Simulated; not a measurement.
The cell is CdHgS₂ as one 4-atom ordering (R3m) on the zincblende lattice; cell and atoms were relaxed with r2SCAN. Space group R3m (No. 160), trigonal; a = 4.179 Å, c = 20.408 Å in the conventional setting, 25.72 Å³ an atom. Cd is surrounded by 4 S at 2.55 Å; Hg is surrounded by 4 S at 2.57 Å; S is surrounded by 3 Cd at 2.55 Å and 1 Hg at 2.57 Å; S is surrounded by 1 Cd at 2.55 Å and 3 Hg at 2.57 Å.

The questions ask for values computed with an electronic-structure code on this geometry. Simulation only: non-magnetic, and no claim that this is the phase found in nature.

Given (8×8×8 mesh): The r2SCAN gap is direct at Γ: 0.51 eV.

(1) How does the gap change from r2SCAN to PBE (8×8×8)?

(2) Estimate the gap with PBE+SOC on 8×8×8.

(3) What do these levels agree on?

Answers

(1) With PBE the gap is 0.18 eV and direct, at Γ. The gap differs by -0.33 eV from r2SCAN's.

(2) PBE+SOC gives a direct gap of 0.16 eV at Γ. Spin-orbit coupling itself accounts for -0.020 eV. The gap differs by -0.35 eV from r2SCAN's.

(3) For gaps to 0.1 eV, spin-orbit coupling (up to 0.020 eV on PBE's least or direct gap) can be left out. Among these functionals the gap stays direct.

Only the levels marked +SOC include spin-orbit coupling.

Small gaps with spin-orbit coupling can be splittings of inverted bands, not the fundamental gap; semilocal functionals often invert bands that the real crystal keeps in order.

Time and hardware: 5 timed runs behind this (inputs of 4 atoms) took 14 to 66 s of wall time each (median 46 s), on 2 threads of Arm Neoverse V1. For example: PBE band structure, 14 s; r2SCAN single point, 28 s; r2SCAN relaxation, 46 s; PBE relaxation, 56 s. Each time covers all that its run computed. The hosts were shared with other jobs. The program was a development build.
